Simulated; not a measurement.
The calculation used DFT PBE, scalar-relativistic, plane waves, PAW. Settings: cutoff 420 eV, Γ-centred meshes spaced at most about 0.3 Å⁻¹, and about 0.25 Å⁻¹ or finer for metals (2π included), Gaussian smearing. No spin polarisation in the final relaxations.

These are static total energies at zero pressure. All come from trial cells, and lower structures may exist. The sheets are periodic along a and b; c holds vacuum.

Question: These unrelaxed guesses for GaAs are each relaxed within their symmetry. Order them by the energy at which they end, lowest first.
A.

```
CELL_PARAMETERS angstrom
4.23000 0.00000 0.00000
-2.11500 3.66329 0.00000
0.00000 0.00000 14.00000
ATOMIC_POSITIONS crystal
Ga 0.33333 0.66667 0.50000
As 0.00000 0.00000 0.50000
```

B.

```
CELL_PARAMETERS angstrom
7.04567 0.00000 0.00000
0.00000 7.04567 0.00000
0.00000 0.00000 15.00000
ATOMIC_POSITIONS crystal
Ga 0.50000 0.00000 0.51429
Ga 0.00000 0.50000 0.48571
As 0.00000 0.00000 0.50000
As 0.50000 0.50000 0.50000
```

Answer: A (ends in p-6m2, 0 meV/atom), B (ends in p4/nmm, 211 meV/atom). Even the lowest end lies +0.11 eV/atom against the elements.

Cells relaxed within their symmetry can be saddle points. Some candidate types were left out of the draw beforehand, so a known form may be missing.

Run times: of two of the runs behind this (PBE cell relaxation; inputs of 2 to 4 atoms), the shorter took 1.7 min of wall time and the longer 3.5 min, on one thread of Arm Neoverse V2. Launch command: `dft run input.yaml --threads 1 --pin off --max-ram 2560MiB --backend cpu --events-out ev --progress --plain --runs-dir out`. The hosts were shared with other jobs. The program was a development build.
